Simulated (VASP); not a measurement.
The system is NiC2S2N2.

```xyz
7
Lattice="0.0000 3.7137 0.0000 5.3131 -1.8569 0.0000 1.7401 0.0000 -5.8969" Properties=species:S:1:pos:R:3 pbc="T T T"
Ni    0.0000    0.0000    0.0000
N     5.2901    1.8569   -4.8912
N     1.7631    0.0000   -1.0058
C     4.1442    1.8569   -4.6167
C     2.9089    0.0000   -1.2802
S     2.5802    1.8569   -4.3578
S     4.4730    0.0000   -1.5391
```

The cell was built by a generator and needn't be a form met in nature.

Program: VASP 6.6.1. Alike in all runs: task single point; level PBE; potentials or basis VASP PAW PBE potentials, release 64 (Ni, N, C, S); cell as given; cutoff (eV) 520. Hardware: 1 thread of Intel(R) Xeon(R) 6975P-C (Granite Rapids), with other jobs on the host.

**Question.** Order these runs on this cell by their wall time, lowest first.
A. spin off; k mesh 8 × 8 × 4; smearing tetrahedron; mesh quality not flagged
B. spin off; k mesh 5 × 5 × 3; smearing methfessel-paxton 0.0175 eV; mesh quality coarse
C. spin non-collinear, zero start, SOC; k mesh 5 × 5 × 3; smearing methfessel-paxton 0.0175 eV; mesh quality coarse

**Answer.** B (59 s), A (190 s), C (540 s).

Caveats: some runs use coarse meshes; the standard files for N, O and F lose accuracy on very short bonds.
